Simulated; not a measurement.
What DFT gives for BaNi2As2

```xyz
5
Lattice="0.0000 4.0029 0.0000 4.0029 0.0000 0.0000 2.0014 2.0014 -6.5788" Properties=species:S:1:pos:R:3 pbc="T T T"
Ba    0.0000    0.0000    0.0000
As    2.0014    2.0014   -1.9184
As    4.0029    4.0029   -4.6604
Ni    2.0014    4.0029   -3.2894
Ni    4.0029    2.0014   -3.2894
```

The numbers come from plane-wave PAW DFT: r2SCAN, no spin polarisation, 500 eV, 9×9×9 Γ-centred k points, fermi-dirac occupations (width 0.1 eV). Nothing was relaxed.

- Electronic structure: It is a metal, with about 4.5 states/eV a cell as the mean within 0.25 eV of the Fermi level, mostly Ni d (52 %) and As p (34 %).
- Forces: The largest is on As2 (and as large on other atoms): 1.26 eV/Å, components (0.00, 0.00, -1.26). It makes 56° with the line to a nearest neighbour, Ni4 at 2.43 Å.
- Charges: Bader charges in e: Ba +1.31, Ni +0.13, As -0.78. In the mean Ba gives up most and As takes most.
- Stress: The pressure is -5.6 GPa (compression positive), so with the atoms held at these fractions the cell would first shrink; the forces are large, so a full relaxation may end otherwise. The principal stresses -7.3, -4.8, -4.8 GPa differ, so its shape would change too.

Origin: a known structure type with other elements, at an estimated volume, so it need not be a known compound. Caveats: no spin polarisation, so a magnetic state may lie lower.

The run behind this (5 atoms in its input) took 65 s of wall time on one thread (processor not recorded). The program was a development build.
